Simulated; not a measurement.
CrGe: forces and stress of a distorted cell

System: CrGe placed on the sites of the rock-salt structure (cell doubled) (a generated, not necessarily known, phase), then sheared and rattled.

PBE on full-potential LAPW: scalar relativity, no spin–orbit coupling, point nuclei. Brillouin zone: 1×3×3 Γ-centred, Fermi–Dirac smearing of 0.15 eV; a denser mesh would shift the values. For a metal, stress, forces and moments on so few k-points can be far from the converged ones. The run is spin-unpolarised. With Cr in the cell, a run with spin could end lower.

Extended XYZ with forces in eV/Å (energy in eV, pressure in GPa):

```xyz
4
Lattice="-4.9242 -0.0401 5.1603 0.0314 2.4792 2.5915 -2.4762 2.4819 -0.0342" Properties=species:S:1:pos:R:3:forces:R:3 pbc="T T T" free_energy=-171422.7266 pressure=-5.97
Ge   -4.2566    1.0185    5.2513   -0.3228   -0.6963    0.1777
Cr   -6.7091    3.3984    7.8923    0.0721    0.6365   -0.0835
Ge   -6.7478    0.9852    7.8665    0.0124   -0.5345    0.0138
Cr   -9.2365    3.3859   10.4105    0.2382    0.5943   -0.1080
```

Stress (GPa; xx, yy, zz, yz, xz, xy; compression positive): -2.85, -5.40, -9.66, -0.98, 3.56, 1.03.

What does PBE (spin-polarised) give for this geometry? Collinear spin, started from moments of 0, 4, 0, 4 μB in the order of the atoms; one start, so the state needn't be the lowest.

Relative to PBE without spin, the pressure rises by 6.72 GPa to 0.75 GPa, and the forces move by 0.176 eV/Å (r.m.s. over the atoms). The free energy falls by 210.5 meV an atom. The total moment is 4.62 μB and the absolute moment is 5.28 μB.

Forces (eV/Å): Ge1 (-0.250, -0.792, 0.136); Cr2 (-0.106, 0.756, -0.112); Ge3 (0.060, -0.687, -0.031); Cr4 (0.296, 0.723, 0.007).
